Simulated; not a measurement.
## Energy ranking of Si6B structures

These are results of an electronic-structure code, DFT PBE, scalar-relativistic, plane waves, PAW, not measurements. Settings: cutoff 420 eV, Γ-centred meshes spaced at most about 0.3 Å⁻¹, and about 0.25 Å⁻¹ or finer for metals (2π included), Gaussian smearing. No spin polarisation.

Energies over the elements count from the elements' standard structures at the same level, with no fitted energy shifts.

Temperature and zero-point effects are left out. Only the structures computed here compete, so a lower one can exist.

Invented guesses were relaxed alike, and ends that match in structure were merged. ΔE counts from the first row. Coordination counts Si atoms around B (those within 1.25 times the shortest such distance or 1.15 times the sum of covalent radii, 1.27 where that leaves under three). The ends were matched against large subsets of the Crystallography Open Database and the Materials Project, so a missing match doesn't prove that a structure is unreported.

```tsv
#	reached from	type and space group	atoms	Å³/atom	coordination	ΔE (meV/atom)	gap on mesh (eV)	in databases
1	a cell proposed by chemical analogy	R-3 (No. 148)	14	17.8	B 3	0	0.00	no match
2	a cell proposed by chemical analogy	R-3m (No. 166)	14	18.4	B 3	72	0.00	no match
3	random cell	P-4 (No. 81)	7	17.3	B 6	300	0.00	no match
```

The lowest: Space group R-3 (No. 148), trigonal, a = 9.766 Å, c = 9.074 Å. Si on its first site has 1 B at 2.06 Å and 3 Si at 2.36–2.41 Å; around Si on its second site lie 4 Si at 2.35–2.36 Å; B is surrounded by 1 B at 1.76 Å and 3 Si at 2.06 Å. Its energy over the elements is +0.13 eV/atom. The separate elements lie lower, so it is unstable against them. An observed structure of this formula, if there is one, may be missing.

```yaml
crystal:
  lattice:
    - [4.88322, 2.81933, 3.02458]
    - [-4.88322, 2.81933, 3.02458]
    - [0.00000, -5.63866, 3.02458]
  atoms:
    - { symbol: Si, position: [0.40063, 0.14386, 0.02220] }
    - { symbol: Si, position: [0.59937, 0.85614, 0.97780] }
    - { symbol: Si, position: [0.60491, 0.74144, 0.31050] }
    - { symbol: Si, position: [0.39509, 0.25856, 0.68949] }
    - { symbol: Si, position: [0.02220, 0.40063, 0.14386] }
    - { symbol: Si, position: [0.97780, 0.59937, 0.85614] }
    - { symbol: Si, position: [0.68949, 0.39509, 0.25856] }
    - { symbol: Si, position: [0.31050, 0.60491, 0.74144] }
    - { symbol: Si, position: [0.14386, 0.02220, 0.40063] }
    - { symbol: Si, position: [0.85614, 0.97780, 0.59937] }
    - { symbol: Si, position: [0.25856, 0.68949, 0.39509] }
    - { symbol: Si, position: [0.74144, 0.31050, 0.60491] }
    - { symbol: B, position: [0.09697, 0.09697, 0.09697] }
    - { symbol: B, position: [0.90303, 0.90303, 0.90303] }
```

The second: Space group R-3m (No. 166), trigonal, a = 3.725 Å, c = 64.349 Å. Si on its first site has 4 Si at 2.32–2.36 Å; Si on its second site is surrounded by 4 Si at 2.32–2.36 Å; Si on its third site has 3 B at 2.24 Å and 1 Si at 2.38 Å; B has 1 B at 1.69 Å and 3 Si at 2.24 Å; 3 more sites not described. Counting Si atoms around B, the first and the second both have B 3. The first holds Si–Si bonds in all directions (shortest 2.35 Å) and B–B pairs (shortest 1.76 Å); the second holds Si–Si nets (shortest 2.32 Å) and B–B pairs (shortest 1.69 Å). Cells relaxed within their symmetry can be saddle points. Some candidate types were left out of the draw beforehand, so a known form may be missing.
